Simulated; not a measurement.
# CuCl2: one crystal by all-electron and frozen-core methods

The same cell of CuCl2 is computed with full-potential LAPW, PAW on the default files and datasets made for this crystal, to set the results side by side. The cell is first relaxed from a guess with PAW; it needn't be the stable phase of this composition.

Program: an electronic-structure code. Level of theory: DFT PBE, scalar-relativistic. These are calculated values, not measurements.

### 1 Starting point

The structure is cubic, space group Fm-3m (No. 225). Conventional cell: a = 5.174 Å, b = 5.174 Å, c = 5.174 Å, α = 90.00°, β = 90.00°, γ = 90.00°. Cu (site symmetry m-3m) is surrounded by 8 Cl at 2.24 Å. Cl (site symmetry -43m) has 4 Cu at 2.24 Å as nearest neighbours.

Coordinates:

```cif
data_structure
_symmetry_space_group_name_H-M 'Fm-3m'
_symmetry_Int_Tables_number 225
_cell_length_a 5.1739
_cell_length_b 5.1739
_cell_length_c 5.1739
_cell_angle_alpha 90.000
_cell_angle_beta 90.000
_cell_angle_gamma 90.000
_cell_volume 138.50
loop_
_atom_site_label
_atom_site_type_symbol
_atom_site_symmetry_multiplicity
_atom_site_Wyckoff_symbol
_atom_site_fract_x
_atom_site_fract_y
_atom_site_fract_z
_atom_site_occupancy
Cu1 Cu 4 a 0.00000 0.00000 0.00000 1
Cl1 Cl 8 c 0.25000 0.75000 0.75000 1
```

The file gives the conventional cell by its symmetry; the runs use the cell typed in the input.

Atoms are numbered in the order of the input: Cu1, Cl2, Cl3.

### 2 Relaxing the guess with PAW

The input, input.yaml:

```yaml
crystal:
  lattice:
    - [0.0, 2.5869530838, 2.5869530838]
    - [2.5869530838, 0.0, 2.5869530838]
    - [2.5869530838, 2.5869530838, 0.0]
  atoms:
    - { symbol: Cu, position: [0.0, 0.0, 0.0] }
    - { symbol: Cl, position: [0.25, 0.25, 0.25] }
    - { symbol: Cl, position: [0.75, 0.75, 0.75] }
kpoints:
  mp_grid: { grid: [11, 11, 11] }
scf:
  occupations: { method: fermi_dirac, width: 0.03 }
hamiltonian:
  xc: pbe
  pseudopotentials: { kind: paw }
output:
  forces: true
  stress: true
  write_density: true
  write_potential: true
  elf: true
  volumetric_format: npy
relax:
  f_tol: 0.005
  max_steps: 80
  cell: {}
```

Started as:

```console
dft run input.yaml --threads 1 --pin off --max-ram 3072MiB --backend cpu --events-out ev --progress --plain --runs-dir out
```

What it wrote:

```text
Engine: dft
Pseudopotentials: kind: paw
Pseudopotential: Cu, paw, valence charge 19, recommended cutoff 420 eV (normal)
Pseudopotential: Cl, paw, valence charge 7, recommended cutoff 420 eV (normal)
Functional definition: PBE
  parameter kappa = 0.804
  parameter beta = 0.06672455060314922
  exchange = pbe_x(kappa = kappa, mu = beta*pi^2/3)
  correlation = pbe_c(beta = beta)
Crystal: 3 atoms, lattice volume = 34.625 Å³
Basis set: ecut = 420 eV, 645 PW (Γ), exchange–correlation on 50×50×50 points (8 copies of the dense FFT grid, shifted against one another)
Bands: 21, of which v1, the nominal top of the filled ones, is band 17 counted from 1 (16 counted from 0)
Symmetry: 48 space group operations
Space group: Fm-3m (ITA 225), of the structure as read, at distance tolerance 3.3e-5 Å
k-points: 56 of 1331
Non-local potential: Cu, projectors of the file, l = 0: 3, l = 1: 2, l = 2: 3, l = 3: 1
Non-local potential: Cl, projectors of the file, l = 0: 2, l = 1: 2, l = 2: 2
PAW form: soft (Blöchl's): semilocal exchange-correlation on the pseudo side does not see the compensation charge
PAW one-centre angular grid: Cu, 590 points (default); XC on 64 Gauss nodes
PAW one-centre angular grid: Cl, 110 points (default); XC on 64 Gauss nodes
Initial density: superposition of atomic densities (neutral atoms: chi_scale 0, normalization atom), corrected by the library's trained network
Initial wavefunctions: pseudopotential atomic-orbital guess
Functional: x = pbe(κ = 0.804, μ = 0.2195149727645171), c = pbe(β = 0.06672455060314922)
SCF iter   1: F=—  HF=-8779.830819 eV  |F-HF|=—  |Δ(HF+E_count)|=         —  Δρ=1.97e-2  dr2=9.23e-2  ethr=1.77e-3  ⟨swp⟩=6.0  Hψ=5793  notcnv=0
preconditioner: auto → LDOS  [metal: Δε(μ)=0.002 eV  Ē_g=13.066 eV  σ=0.030 eV  W_gap=0.02  n_scr=14 (ndim 8)  ℏωp=31.6 eV  f_vac=0.029  D(μ)=2.94/eV (n_scr^D=26)  β→1.0]
SCF iter   2: F=—  HF=-8779.819338 eV  |F-HF|=—  |Δ(HF+E_count)|=   1.15e-2  Δρ=6.90e-3  dr2=1.93e-2  ethr=2.80e-4  ⟨swp⟩=2.3  Hψ=1987  notcnv=0  defer=3
SCF iter   3: F=—  HF=-8779.825778 eV  |F-HF|=—  |Δ(HF+E_count)|=   6.44e-3  Δρ=1.49e-2  dr2=4.78e-2  ethr=5.83e-5  ⟨swp⟩=2.0  Hψ=2292  notcnv=0  defer=3  recentre
SCF iter   4: F=—  HF=-8779.815948 eV  |F-HF|=—  |Δ(HF+E_count)|=   9.83e-3  Δρ=2.86e-3  dr2=2.42e-3  ethr=5.83e-5  ⟨swp⟩=2.3  Hψ=1974  notcnv=0  defer=3
SCF iter   5: F=—  HF=-8779.815909 eV  |F-HF|=—  |Δ(HF+E_count)|=   3.81e-5  Δρ=3.58e-4  dr2=3.23e-5  ethr=7.34e-6  ⟨swp⟩=2.2  Hψ=1744  notcnv=0  defer=3
SCF iter   6: F=—  HF=-8779.815927 eV  |F-HF|=—  |Δ(HF+E_count)|=   1.74e-5  Δρ=3.37e-5  dr2=3.19e-7  ethr=9.80e-8  ⟨swp⟩=2.3  Hψ=1735  notcnv=0  defer=3
SCF iter   7: F=-8779.815927 eV  HF=-8779.815927 eV  |F-HF|=3.40e-9  |Δ(HF+E_count)|=   2.25e-8  Δρ=5.96e-6  dr2=6.97e-9  ethr=3.03e-10  ⟨swp⟩=8.0  Hψ=7057  notcnv=0
SCF 1 converged in 7 iterations: F = -8779.815927 eV  dr2 = 6.97e-9
relax step   1: F+E_penalty+E_count = -8779.81592692 eV  Δ(F+E_penalty+E_count) = +0.000e0 eV  max|allowed force component| = 2.467e-17 eV/Å  Δτ_max = 0.0000 Å  P = +95.957 GPa  Ω = 34.625 Å³  (7 SCF iters, dr2 threshold 1.00e-7 eV, accepted)
Crystal: 3 atoms, lattice volume = 39.940 Å³
Basis set: ecut = 420 eV, 749 PW (Γ), exchange–correlation on 50×50×50 points (8 copies of the dense FFT grid, shifted against one another)
Initial density: handed on by an earlier stage of this run
Initial wavefunctions: those handed on with the density
iter 1 solved again at ethr=1.10e-4 eV; its pass at ethr=3.10e-3 eV (dr2=3.64e-2 eV) is discarded
SCF iter   1: F=—  HF=-8782.175735 eV  |F-HF|=—  |Δ(HF+E_count)|=         —  Δρ=9.88e-3  dr2=3.63e-2  ethr=1.10e-4  ⟨swp⟩=1.1  Hψ=7124  notcnv=0
preconditioner: auto → LDOS  [metal: Δε(μ)=0.008 eV  Ē_g=12.209 eV  σ=0.030 eV  W_gap=0.06  n_scr=14 (ndim 8)  ℏωp=29.4 eV  f_vac=0.043  D(μ)=3.21/eV (n_scr^D=26)  β→1.0]
SCF iter   2: F=—  HF=-8782.169690 eV  |F-HF|=—  |Δ(HF+E_count)|=   6.04e-3  Δρ=1.00e-2  dr2=2.75e-2  ethr=1.10e-4  ⟨swp⟩=2.0  Hψ=2128  notcnv=0
SCF iter   3: F=—  HF=-8782.166394 eV  |F-HF|=—  |Δ(HF+E_count)|=   3.30e-3  Δρ=2.81e-3  dr2=3.88e-3  ethr=8.34e-5  ⟨swp⟩=2.0  Hψ=1770  notcnv=0
SCF iter   4: F=—  HF=-8782.167878 eV  |F-HF|=—  |Δ(HF+E_count)|=   1.48e-3  Δρ=6.48e-3  dr2=1.09e-2  ethr=1.18e-5  ⟨swp⟩=2.0  Hψ=2270  notcnv=0  recentre
SCF iter   5: F=—  HF=-8782.165820 eV  |F-HF|=—  |Δ(HF+E_count)|=   2.06e-3  Δρ=1.42e-3  dr2=5.88e-4  ethr=1.18e-5  ⟨swp⟩=2.2  Hψ=1886  notcnv=0
SCF iter   6: F=—  HF=-8782.165802 eV  |F-HF|=—  |Δ(HF+E_count)|=   1.74e-5  Δρ=2.36e-4  dr2=1.62e-5  ethr=1.78e-6  ⟨swp⟩=1.6  Hψ=1664  notcnv=0
SCF iter   7: F=—  HF=-8782.165827 eV  |F-HF|=—  |Δ(HF+E_count)|=   2.43e-5  Δρ=1.69e-5  dr2=4.94e-8  ethr=9.09e-10  ⟨swp⟩=7.5  Hψ=8552  notcnv=0
SCF iter   8: F=-8782.165827 eV  HF=-8782.165827 eV  |F-HF|=2.95e-8  |Δ(HF+E_count)|=   1.13e-7  Δρ=9.75e-6  dr2=3.03e-8  ethr=1.50e-10  ⟨swp⟩=5.2  Hψ=7024  notcnv=0
SCF 2 converged in 8 iterations: F = -8782.165827 eV  dr2 = 3.03e-8
relax step   2: F+E_penalty+E_count = -8782.16582687 eV  Δ(F+E_penalty+E_count) = -2.350e0 eV  max|allowed force component| = 7.093e-17 eV/Å  Δτ_max = 0.0000 Å  P = +50.544 GPa  Ω = 39.940 Å³  energy of the carried Pulay correction = -2.762e-3 eV  (8 SCF iters, dr2 threshold 3.00e-7 eV, accepted)
Crystal: 3 atoms, lattice volume = 45.773 Å³
Basis set: ecut = 420 eV, 893 PW (Γ), exchange–correlation on 50×50×50 points (8 copies of the dense FFT grid, shifted against one another)
iter 1 solved again at ethr=6.77e-5 eV; its pass at ethr=3.10e-3 eV (dr2=2.23e-2 eV) is discarded
SCF iter   1: F=—  HF=-8783.466574 eV  |F-HF|=—  |Δ(HF+E_count)|=         —  Δρ=5.77e-3  dr2=2.22e-2  ethr=6.77e-5  ⟨swp⟩=1.2  Hψ=7495  notcnv=0
preconditioner: auto → LDOS  [metal: Δε(μ)=0.029 eV  Ē_g=11.487 eV  σ=0.030 eV  W_gap=0.23  n_scr=14 (ndim 8)  ℏωp=27.4 eV  f_vac=0.069  D(μ)=3.80/eV (n_scr^D=58)  β→1.0]
SCF iter   2: F=—  HF=-8783.461355 eV  |F-HF|=—  |Δ(HF+E_count)|=   5.22e-3  Δρ=7.37e-3  dr2=1.61e-2  ethr=6.73e-5  ⟨swp⟩=2.2  Hψ=2144  notcnv=0
SCF iter   3: F=—  HF=-8783.459467 eV  |F-HF|=—  |Δ(HF+E_count)|=   1.89e-3  Δρ=1.36e-3  dr2=1.26e-3  ethr=4.88e-5  ⟨swp⟩=2.2  Hψ=1924  notcnv=0
SCF iter   4: F=—  HF=-8783.460104 eV  |F-HF|=—  |Δ(HF+E_count)|=   6.37e-4  Δρ=4.26e-3  dr2=5.51e-3  ethr=3.81e-6  ⟨swp⟩=2.0  Hψ=2166  notcnv=0
SCF iter   5: F=—  HF=-8783.459293 eV  |F-HF|=—  |Δ(HF+E_count)|=   8.12e-4  Δρ=1.52e-3  dr2=7.64e-4  ethr=3.81e-6  ⟨swp⟩=2.2  Hψ=1982  notcnv=0
SCF iter   6: F=—  HF=-8783.459195 eV  |F-HF|=—  |Δ(HF+E_count)|=   9.72e-5  Δρ=3.27e-4  dr2=3.80e-5  ethr=2.31e-6  ⟨swp⟩=1.8  Hψ=1347  notcnv=0
SCF iter   7: F=—  HF=-8783.459231 eV  |F-HF|=—  |Δ(HF+E_count)|=   3.53e-5  Δρ=2.91e-5  dr2=2.45e-7  ethr=9.09e-10  ⟨swp⟩=8.2  Hψ=8661  notcnv=0
SCF iter   8: F=-8783.459231 eV  HF=-8783.459231 eV  |F-HF|=1.56e-9  |Δ(HF+E_count)|=   1.02e-7  Δρ=2.38e-6  dr2=1.19e-9  ethr=7.44e-10  ⟨swp⟩=6.0  Hψ=7754  notcnv=0
SCF 3 converged in 8 iterations: F = -8783.459231 eV  dr2 = 1.19e-9
relax step   3: F+E_penalty+E_count = -8783.45923081 eV  Δ(F+E_penalty+E_count) = -1.293e0 eV  max|allowed force component| = 8.327e-17 eV/Å  Δτ_max = 0.0000 Å  P = +23.262 GPa  Ω = 45.773 Å³  energy of the carried Pulay correction = -5.377e-3 eV  (8 SCF iters, dr2 threshold 3.00e-7 eV, accepted)
[... from here on, the SCF cycles and remarks between the steps are left out ...]
relax step   4: F+E_penalty+E_count = -8784.00575986 eV  Δ(F+E_penalty+E_count) = -5.465e-1 eV  max|allowed force component| = 3.855e-17 eV/Å  Δτ_max = 0.0000 Å  P = +5.185 GPa  Ω = 52.255 Å³  energy of the carried Pulay correction = -7.879e-3 eV  (8 SCF iters, dr2 threshold 3.00e-7 eV, accepted)
relax step   5: F+E_penalty+E_count = -8784.04288164 eV  Δ(F+E_penalty+E_count) = -3.712e-2 eV  max|allowed force component| = 6.823e-17 eV/Å  Δτ_max = 0.0000 Å  P = +0.381 GPa  Ω = 54.465 Å³  energy of the carried Pulay correction = -8.652e-3 eV  (7 SCF iters, dr2 threshold 3.00e-7 eV, accepted)
relax step   6: F+E_penalty+E_count = -8784.04303802 eV  Δ(F+E_penalty+E_count) = -1.564e-4 eV  max|allowed force component| = 8.018e-17 eV/Å  Δτ_max = 0.0000 Å  P = +0.001 GPa  Ω = 54.648 Å³  energy of the carried Pulay correction = -8.714e-3 eV  (6 SCF iters, dr2 threshold 3.00e-7 eV, accepted)
relax step   7: F+E_penalty+E_count = -8784.18978867 eV  Δ(F+E_penalty+E_count) = -1.468e-1 eV  max|allowed force component| = 8.789e-17 eV/Å  Δτ_max = 0.0000 Å  P = +4.775 GPa  Ω = 54.648 Å³  stress off target by 4.77e0 GPa  SCF on the basis re-selected at this cell (its energy is not comparable with the rows above)  (9 SCF iters)
relax step   8: F+E_penalty+E_count = -8784.23788512 eV  Δ(F+E_penalty+E_count) = -4.810e-2 eV  max|allowed force component| = 7.401e-17 eV/Å  Δτ_max = 0.0000 Å  P = +2.005 GPa  Ω = 56.989 Å³  energy of the carried Pulay correction = -6.404e-4 eV  (7 SCF iters, dr2 threshold 3.00e-7 eV, accepted)
relax step   9: F+E_penalty+E_count = -8784.24981113 eV  Δ(F+E_penalty+E_count) = -1.193e-2 eV  max|allowed force component| = 6.476e-17 eV/Å  Δτ_max = 0.0000 Å  P = +0.253 GPa  Ω = 58.812 Å³  energy of the carried Pulay correction = -1.251e-3 eV  (7 SCF iters, dr2 threshold 3.00e-7 eV, accepted)
relax step  10: F+E_penalty+E_count = -8784.24993908 eV  Δ(F+E_penalty+E_count) = -1.279e-4 eV  max|allowed force component| = 4.549e-17 eV/Å  Δτ_max = 0.0000 Å  P = +0.017 GPa  Ω = 59.084 Å³  energy of the carried Pulay correction = -1.351e-3 eV  (6 SCF iters, dr2 threshold 1.59e-7 eV, accepted)
iter 1 solved again at ethr=3.27e-8 eV; its pass at ethr=3.10e-3 eV (dr2=1.08e-5 eV) is discarded
SCF iter   1: F=—  HF=-8784.244948 eV  |F-HF|=—  |Δ(HF+E_count)|=         —  Δρ=6.96e-4  dr2=7.16e-6  ethr=3.27e-8  ⟨swp⟩=3.0  Hψ=8407  notcnv=0
preconditioner: auto → LDOS  [metal: Δε(μ)=0.023 eV  Ē_g=10.398 eV  σ=0.030 eV  W_gap=0.19  n_scr=14 (ndim 8)  ℏωp=24.2 eV  f_vac=0.081  D(μ)=5.20/eV (n_scr^D=58)  β→1.0]
SCF iter   2: F=—  HF=-8784.250787 eV  |F-HF|=—  |Δ(HF+E_count)|=   5.84e-3  Δρ=2.86e-4  dr2=3.63e-5  ethr=2.17e-8  ⟨swp⟩=2.3  Hψ=2295  notcnv=0
SCF iter   3: F=—  HF=-8784.250789 eV  |F-HF|=—  |Δ(HF+E_count)|=   1.53e-6  Δρ=1.23e-4  dr2=9.01e-6  ethr=2.17e-8  ⟨swp⟩=2.3  Hψ=1753  notcnv=0
SCF iter   4: F=—  HF=-8784.250789 eV  |F-HF|=—  |Δ(HF+E_count)|=   3.49e-7  Δρ=1.99e-4  dr2=1.63e-5  ethr=2.17e-8  ⟨swp⟩=2.1  Hψ=1683  notcnv=0
SCF iter   5: F=—  HF=-8784.250784 eV  |F-HF|=—  |Δ(HF+E_count)|=   5.32e-6  Δρ=5.52e-5  dr2=1.42e-6  ethr=2.17e-8  ⟨swp⟩=2.1  Hψ=1560  notcnv=0
SCF iter   6: F=—  HF=-8784.250783 eV  |F-HF|=—  |Δ(HF+E_count)|=   7.15e-7  Δρ=2.95e-6  dr2=3.93e-9  ethr=4.31e-9  ⟨swp⟩=2.3  Hψ=1553  notcnv=0
SCF iter   7: F=—  HF=-8784.250783 eV  |F-HF|=—  |Δ(HF+E_count)|=   4.07e-8  Δρ=6.98e-7  dr2=3.31e-10  ethr=1.19e-11  ⟨swp⟩=2.1  Hψ=1881  notcnv=0
SCF iter   8: F=-8784.250783 eV  HF=-8784.250783 eV  |F-HF|=1.82e-12  |Δ(HF+E_count)|=   1.15e-9  Δρ=5.37e-8  dr2=9.33e-13  ethr=1.00e-12  ⟨swp⟩=4.1  Hψ=5811  notcnv=0
SCF 11 converged in 8 iterations: F = -8784.250783 eV  dr2 = 9.33e-13
relax step  11: F+E_penalty+E_count = -8784.25078298 eV  Δ(F+E_penalty+E_count) = -8.439e-4 eV  max|allowed force component| = 6.399e-17 eV/Å  Δτ_max = 0.0000 Å  P = -0.018 GPa  Ω = 59.084 Å³  stress off target by 1.76e-2 GPa  SCF on the basis re-selected at this cell (its energy is not comparable with the rows above)  (8 SCF iters)
basis re-selected at this cell: Δ(F+E_penalty+E_count) = -8.439e-4 eV, ΔP = -0.035 GPa vs the last step (what re-selecting the basis moved, of the pressure what is left beyond the Pulay correction that the steps carried, after the strain that the cell walked since its last selection, with what the two solves' SCF thresholds leave and, on support functions, any second-order correction that the steps lacked; it is no measure of the basis error at this ecutwfc). This SCF's stress stands 1.76e-2 GPa from its target on what of the cell is left free (relax.cell.stress_tol is 5.00e-2 GPa) and its largest allowed force component is 6.40e-17 eV/Å (relax.f_tol is 5.00e-3 eV/Å): within both
SCF converged after 8 iterations
Free energy (F): -8784.250783 eV
Harris-Foulkes:  -8784.250783 eV  (|F-HF|=1.82e-12)
Internal energy: -8784.235854 eV  (E = F + TS)
E sigma→0 (E₀):  -8784.243319 eV
Entropy (-TS):   -0.014929 eV (-4.976 meV/atom)
Fermi energy:    5.547967 eV
--- Per-component energies (eV) ---
  E_band       = -550.135128
  E_kinetic    = 618.029323
  E_local      = -6189.218769  (includes V_loc(G=0)·N_el)
  E_nonlocal   = 460.472351
  E_hartree    = 2689.698688
  E_xc         = -299.557196
  E_vxc        = -353.931649  (∫ρ·V_xc dr)
  E_paw        = -2991.815264  (= ΣΔE_a)
  E_vpaw       = -464.884169  (= ΣTr[D̂ρ^β])
  E_aug_tail   = 0.000479  (compensation charges beyond the density's cutoff)
  E_ewald      = -3071.845465
  E_smearing   = -0.014929  (= −TS)
  E_closure    = 0.000000  (closes the sum)
  Σ components = -8784.250783   (vs F -8784.250783, Δ=0.00e0)
--- Forces (eV/Å), atoms counted from 1 ---
  atom   1  Cu     0.00000000    -0.00000000    -0.00000000
  atom   2  Cl    -0.00000000    -0.00000000    -0.00000000
  atom   3  Cl     0.00000000     0.00000000     0.00000000
  max |Σ_I F_I| component: 2.31e-17 eV/Å
--- Stress (GPa, compression-positive) ---
       -0.017617       0.000000      -0.000000
       -0.000000      -0.017617      -0.000000
       -0.000000      -0.000000      -0.017617
  P = ⅓ Tr σ = -0.0176 GPa (-0.176 kbar)
--- Band table (eV; the first three rows and the last of 56) ---
  k-point 0: bands = ["-105.6152", "-63.0167", "-63.0167", "-63.0167", "-9.8420", "-7.6916", "1.7013", "1.7013", "1.7013", "4.2519", "4.2519", "4.4320", "4.4320", "4.4320", "5.2687", "5.2687", "5.2687", "8.3362", "11.5336", "11.5336", "11.5336"]
  k-point 1: bands = ["-105.6152", "-63.0167", "-63.0167", "-63.0167", "-9.7994", "-7.7379", "1.7316", "1.7316", "1.7578", "4.1127", "4.1127", "4.1363", "4.4748", "4.4748", "5.2489", "5.2712", "5.2712", "8.6177", "11.6003", "11.6788", "11.6788"]
  k-point 2: bands = ["-105.6152", "-63.0167", "-63.0167", "-63.0167", "-9.6751", "-7.8714", "1.8217", "1.8217", "1.9068", "3.5517", "3.8478", "3.8478", "4.4726", "4.4726", "5.1041", "5.2832", "5.2832", "9.2291", "11.8943", "12.0966", "12.0966"]
  k-point 55: bands = ["-105.6152", "-63.0167", "-63.0167", "-63.0167", "-8.7435", "-8.6791", "0.4280", "0.9896", "2.5097", "2.8716", "3.6492", "4.3349", "4.4282", "4.6346", "4.6829", "5.2592", "5.8940", "9.9608", "13.2008", "14.4347", "14.7122"]
--- Relaxed structure (9 steps of the walk, 9 accepted, 2 SCFs on fresh bases) ---
  F+E_penalty+E_count = -8784.25078298 eV   max|allowed force component| = 6.399e-17 eV/Å   (the final SCF, on the basis selected at the relaxed cell)
  cell:  # Å, volume = 59.0840 Å³
    - [4.547619539359314e-33, 3.0913396959188946, 3.0913396959188946]
    - [3.091339695918894, 5.941681481484342e-33, 3.0913396959188946]
    - [3.091339695918894, 3.0913396959188946, 4.043655399230734e-33]
  atoms:
    - { symbol: Cu, position: [-2.542179486200864e-34, 2.3176081810963705e-34, 1.5243383191804987e-34] }
    - { symbol: Cl, position: [0.25, 0.24999999999999997, 0.25] }
    - { symbol: Cl, position: [0.7500000000000002, 0.75, 0.7499999999999999] }
```

Run time: 24 s. Hardware: 1 thread of Intel Xeon Platinum 8488C (Sapphire Rapids), shared host.

The steps of the relaxation:

| step | energy from step 1 (eV/cell) | largest force component (eV/Å) | pressure (GPa) | volume (Å³) |
| --- | --- | --- | --- | --- |
| 1 | 0.0000 | 0.0000 | 95.96 | 34.63 |
| 2 | -2.3499 | 0.0000 | 50.54 | 39.94 |
| 3 | -3.6433 | 0.0000 | 23.26 | 45.77 |
| 4 | -4.1898 | 0.0000 | 5.18 | 52.26 |
| 5 | -4.2270 | 0.0000 | 0.38 | 54.46 |
| 6 | -4.2271 | 0.0000 | 0.00 | 54.65 |
| 7 | -4.3739 | 0.0000 | 4.77 | 54.65 |
| 8 | -4.4220 | 0.0000 | 2.00 | 56.99 |
| 9 | -4.4339 | 0.0000 | 0.25 | 58.81 |
| 10 | -4.4340 | 0.0000 | 0.02 | 59.08 |
| 11 | -4.4349 | 0.0000 | -0.02 | 59.08 |

Step 1 is the start. Steps 7, 11 each repeat the geometry before them on a plane-wave basis chosen anew, so the energy can jump there without any move.

Lengths and angles in the start's conventional setting:

|  | before | after | change |
| --- | --- | --- | --- |
| a (Å) | 5.174 | 6.183 | +19.5 % |
| b (Å) | 5.174 | 6.183 | +19.5 % |
| c (Å) | 5.174 | 6.183 | +19.5 % |
| volume (Å³/atom) | 11.54 | 19.69 | +70.6 % |
| shortest distance (Å) | 2.240 | 2.677 | +19.5 % |
| space group (0.01 Å) | Fm-3m | Fm-3m | same |

The run keeps the 48 symmetry operations of the start, so it could not have lowered the symmetry.

(Continued in part 2 of 2.)
